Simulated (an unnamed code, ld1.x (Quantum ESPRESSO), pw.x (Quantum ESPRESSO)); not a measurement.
# From atom to crystal: TM potential for aluminium (Al)

```json
{
  "Element": "aluminium",
  "Generator": "ld1.x (Quantum ESPRESSO) 7.5",
  "Type": "norm-conserving Troullier–Martins (Kleinman–Bylander form)",
  "Functional": "PBEsol",
  "Relativity": "scalar-relativistic",
  "Frozen core": "[Ne]",
  "Valence charge": "3",
  "Reference configuration": "3s1 3p0 (charge +2)",
  "Partial waves": "3s (bound): rc 1.80 bohr; 3p (bound, empty): rc 2.15 bohr",
  "Local potential": "all-electron potential smoothed inside 1.40 bohr (lloc = -1)",
  "Core correction": "a·sin(br)/r model core, default radius (core density twice the valence density)"
}
```

Atomic tests: cutoffs needed: 10 Ry and 30 Ry (the cutoffs (Ry, on a coarse ladder) from which the occupation-weighted sum of valence levels, in a spherical-Bessel basis at the reference potential, stays within 10 and 1 mRy of its value at 400 Ry); ghost test: no extra level below or beside the all-electron valence levels (s, p, d, f tested) (spherical-Bessel basis up to 400 Ry, 20 bohr box); largest excitation error: +45 meV (all-electron minus pseudo) for 3s2 3p1.3, out of 7 test configurations.

Crystal test: fcc Al in pw.x 7.5, no spin, 14³ k-points, Fermi–Dirac smearing 0.01 Ry, cutoffs 50/200 Ry. The reference is all-electron LAPW (unnamed code) with the same functional, mesh and smearing; V0 and B0 come from Birch–Murnaghan fits to the pressures at five volumes. Errors are pseudo minus all-electron; Δ is the rms difference of the E(V) curves that follow from these fits, minima aligned, over ±6 % about the mean V0. Mesh and smearing are coarse, so the numbers serve the comparison and aren't converged zero-temperature values; the lattice is a test structure that the element need not adopt.

| V (Å³/atom) | P all-electron (GPa) | P pseudo (GPa) |
| --- | --- | --- |
| 15.397 | 4.49 | 3.23 |
| 15.802 | 2.01 | 0.84 |
| 16.207 | -0.16 | -1.23 |
| 16.612 | -2.03 | -3.03 |
| 17.017 | -3.66 | -4.57 |

All-electron: a0 = 4.015 Å (V0 = 16.18 Å³/atom), B0 = 81.2 GPa.

Pseudopotential: mean pressure error (GPa): -1.08; a0 (Å): 3.997; a0 error (%): -0.45; B0 error (%): +1.9; Δ (meV/atom): 3.9.

Problem. At the middle volume, how do free energy and pressure move when the wave cutoff is lowered (ecutrho kept at four times it)?

Solution.

```csv
cutoff (Ry),shift of F (meV/atom),shift of P (GPa)
22,+17.3,-0.32
30,+5.7,-0.15
40,+1.3,+0.04
```

Input at the middle volume:

```
&control
  calculation='scf', prefix='x', pseudo_dir='./', outdir='./tmp', tstress=.true., disk_io='low'
/
&system
  ibrav=0, nat=1, ntyp=1, ecutwfc=50, ecutrho=200, nbnd=8,
  occupations='smearing', smearing='fd', degauss=0.01
/
&electrons
  conv_thr=1e-09, mixing_beta=0.4, electron_maxstep=70
/
ATOMIC_SPECIES
Al 1.0 Al.UPF
CELL_PARAMETERS angstrom
  0.00000000 2.00858807 2.00858807
  2.00858807 0.00000000 2.00858807
  2.00858807 2.00858807 0.00000000
ATOMIC_POSITIONS crystal
Al 0.0000 0.0000 0.0000
K_POINTS automatic
14 14 14 0 0 0
```

```bash
pw.x < Al.scf.in > Al.scf.out
```

Lines of the output:

```
Message from routine setup:
     using ibrav=0 with symmetry is DISCOURAGED, use correct ibrav instead
     lattice parameter (alat)  =       5.3679  a.u.
     unit-cell volume          =     109.3703 (a.u.)^3
     number of electrons       =         3.00
     number of Kohn-Sham states=            8
     kinetic-energy cutoff     =      50.0000  Ry
     charge density cutoff     =     200.0000  Ry
     scf convergence threshold =      1.0E-09
     Exchange-correlation= PBESOL
     number of k points=   104  Fermi-Dirac smearing, width (Ry)=  0.0100
     iteration #  1     ecut=    50.00 Ry     beta= 0.40
     total energy              =      -5.04661469 Ry
     estimated scf accuracy    <       0.06777743 Ry
     iteration #  2     ecut=    50.00 Ry     beta= 0.40
     total energy              =      -5.03819235 Ry
     estimated scf accuracy    <       0.02247851 Ry
     iteration #  3     ecut=    50.00 Ry     beta= 0.40
     total energy              =      -5.03893150 Ry
     estimated scf accuracy    <       0.00002555 Ry
     iteration #  4     ecut=    50.00 Ry     beta= 0.40
     total energy              =      -5.03894943 Ry
     estimated scf accuracy    <       0.00000453 Ry
     iteration #  5     ecut=    50.00 Ry     beta= 0.40
     total energy              =      -5.03894956 Ry
     estimated scf accuracy    <       0.00000005 Ry
     iteration #  6     ecut=    50.00 Ry     beta= 0.40
     total energy              =      -5.03894957 Ry
     estimated scf accuracy    <          2.9E-09 Ry
     iteration #  7     ecut=    50.00 Ry     beta= 0.40
     the Fermi energy is     8.0413 ev
!    total energy              =      -5.03894957 Ry
     estimated scf accuracy    <          3.4E-11 Ry
     smearing contrib. (-TS)   =      -0.00202109 Ry
     The total energy is F=E-TS. E is the sum of the following terms:
     one-electron contribution =       2.96103635 Ry
     hartree contribution      =       0.00897415 Ry
     xc contribution           =      -2.57131951 Ry
     ewald contribution        =      -5.43561949 Ry
     convergence has been achieved in   7 iterations
          total   stress  (Ry/bohr**3)                   (kbar)     P=      -12.31
```

The run at the middle volume (104 k-points, 7 iterations) took about 4.9 s on one core of a shared host (Neoverse-V1, 32 threads, 247 GiB, load 28).
